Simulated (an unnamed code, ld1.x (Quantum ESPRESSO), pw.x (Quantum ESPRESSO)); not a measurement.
# W (Z = 74): does the TM potential hold in the solid?

* Element: W
* Generator: ld1.x (Quantum ESPRESSO) 7.5
* Type: norm-conserving Troullier–Martins (Kleinman–Bylander form)
* Functional: PBE
* Relativity: scalar-relativistic
* Frozen core: [Xe] 4f14
* Valence charge: 6
* Reference configuration: 5d4 6s0 6p0 (charge +2)
* Partial waves: 6p (bound, empty): rc 2.50 bohr; 5d (bound): rc 1.70 bohr; 6s (bound, empty): rc 2.50 bohr
* Local potential: the s channel
* Core correction: none

Crystal test: diamond W in pw.x 7.5, no spin, 8³ k-points, Fermi–Dirac smearing 0.01 Ry, cutoffs 50/200 Ry. The reference is all-electron LAPW (unnamed code) with the same functional, mesh and smearing; V0 and B0 come from Birch–Murnaghan fits to the pressures at five volumes. Errors are pseudo minus all-electron; Δ is the rms difference of the E(V) curves that follow from these fits, minima aligned, over ±6 % about the mean V0. Mesh and smearing are coarse, so the numbers serve the comparison and aren't converged zero-temperature values; the lattice is a test structure that the element need not adopt.

All-electron: a0 = 5.834 Å (V0 = 24.82 Å³/atom), B0 = 119.3 GPa.

Problem. How far does the potential miss the all-electron equation of state?

Solution. mean pressure error (GPa): -2.53; a0 (Å): 5.794; a0 error (%): -0.69; B0 error (%): +5.6; Δ (meV/atom): 13.7. The largest radius (2.50 bohr) exceeds half the bond length (2.39 bohr), so the spheres overlap, which is one possible source of error among others. This is a poor potential for the solid.

```json
{"V (Å³/atom)": "23.598", "P all-electron (GPa)": "6.65", "P pseudo (GPa)": "3.97"}
{"V (Å³/atom)": "24.219", "P all-electron (GPa)": "3.09", "P pseudo (GPa)": "0.50"}
{"V (Å³/atom)": "24.840", "P all-electron (GPa)": "-0.08", "P pseudo (GPa)": "-2.60"}
{"V (Å³/atom)": "25.461", "P all-electron (GPa)": "-2.88", "P pseudo (GPa)": "-5.35"}
{"V (Å³/atom)": "26.082", "P all-electron (GPa)": "-5.37", "P pseudo (GPa)": "-7.79"}
```

Problem. At the middle volume, how do free energy and pressure move when the wave cutoff is lowered (ecutrho kept at four times it)?

Solution.

```csv
cutoff (Ry),shift of F (meV/atom),shift of P (GPa)
22,+899.9,-25.75
30,+54.8,-2.75
40,+7.5,+0.12
```

Input at the middle volume:

```
&control
  calculation='scf', prefix='x', pseudo_dir='./', outdir='./tmp', tstress=.true., disk_io='none'
/
&system
  ibrav=0, nat=2, ntyp=1, ecutwfc=50, ecutrho=200, nbnd=14,
  occupations='smearing', smearing='fd', degauss=0.01
/
&electrons
  conv_thr=1e-09, mixing_beta=0.4, electron_maxstep=70
/
ATOMIC_SPECIES
W 1.0 W.UPF
CELL_PARAMETERS angstrom
  0.00000000 2.91776648 2.91776648
  2.91776648 0.00000000 2.91776648
  2.91776648 2.91776648 0.00000000
ATOMIC_POSITIONS crystal
W 0.0000 0.0000 0.0000
W 0.2500 0.2500 0.2500
K_POINTS automatic
8 8 8 0 0 0
```

```bash
pw.x < W.scf.in > W.scf.out
```

Lines of the output:

```
Message from routine setup:
     using ibrav=0 with symmetry is DISCOURAGED, use correct ibrav instead
     lattice parameter (alat)  =       7.7977  a.u.
     unit-cell volume          =     335.2573 (a.u.)^3
     number of electrons       =        12.00
     number of Kohn-Sham states=           14
     kinetic-energy cutoff     =      50.0000  Ry
     charge density cutoff     =     200.0000  Ry
     scf convergence threshold =      1.0E-09
     Exchange-correlation= PBE
     number of k points=    29  Fermi-Dirac smearing, width (Ry)=  0.0100
     iteration #  1     ecut=    50.00 Ry     beta= 0.40
     total energy              =     -30.59265889 Ry
     estimated scf accuracy    <       2.46317429 Ry
     iteration #  2     ecut=    50.00 Ry     beta= 0.40
     total energy              =     -30.51398319 Ry
     estimated scf accuracy    <       0.38573788 Ry
     iteration #  3     ecut=    50.00 Ry     beta= 0.40
     total energy              =     -30.62029842 Ry
     estimated scf accuracy    <       0.03756713 Ry
     iteration #  4     ecut=    50.00 Ry     beta= 0.40
     total energy              =     -30.61070530 Ry
     estimated scf accuracy    <       0.09858413 Ry
     iteration #  5     ecut=    50.00 Ry     beta= 0.40
     total energy              =     -30.62399525 Ry
     estimated scf accuracy    <       0.00092242 Ry
     iteration #  6     ecut=    50.00 Ry     beta= 0.40
     c_bands:  1 eigenvalues not converged
     total energy              =     -30.62441220 Ry
     estimated scf accuracy    <       0.00037341 Ry
     iteration #  7     ecut=    50.00 Ry     beta= 0.40
     c_bands:  1 eigenvalues not converged
     total energy              =     -30.62434172 Ry
     estimated scf accuracy    <       0.00015571 Ry
     iteration #  8     ecut=    50.00 Ry     beta= 0.40
     total energy              =     -30.62440132 Ry
     estimated scf accuracy    <       0.00002597 Ry
     iteration #  9     ecut=    50.00 Ry     beta= 0.40
     total energy              =     -30.62440143 Ry
     estimated scf accuracy    <       0.00001030 Ry
     iteration # 10     ecut=    50.00 Ry     beta= 0.40
     total energy              =     -30.62440005 Ry
     estimated scf accuracy    <       0.00000471 Ry
     iteration # 11     ecut=    50.00 Ry     beta= 0.40
     total energy              =     -30.62440031 Ry
     estimated scf accuracy    <       0.00000047 Ry
     iteration # 12     ecut=    50.00 Ry     beta= 0.40
     the Fermi energy is     7.6815 ev
!    total energy              =     -30.62440049 Ry
     estimated scf accuracy    <          1.8E-10 Ry
     smearing contrib. (-TS)   =      -0.01299544 Ry
     The total energy is F=E-TS. E is the sum of the following terms:
     one-electron contribution =       9.35747168 Ry
     hartree contribution      =       3.00473566 Ry
     xc contribution           =      -7.80268686 Ry
     ewald contribution        =     -35.17092554 Ry
     convergence has been achieved in  12 iterations
          total   stress  (Ry/bohr**3)                   (kbar)     P=      -25.96
     Message from routine punch:
     Nothing written, as per user request (disk_io='none')
```

The run at the middle volume (29 k-points, 12 iterations) took about 13 s on one core of a shared host (Neoverse-V2, 96 threads, 742 GiB, load 56).
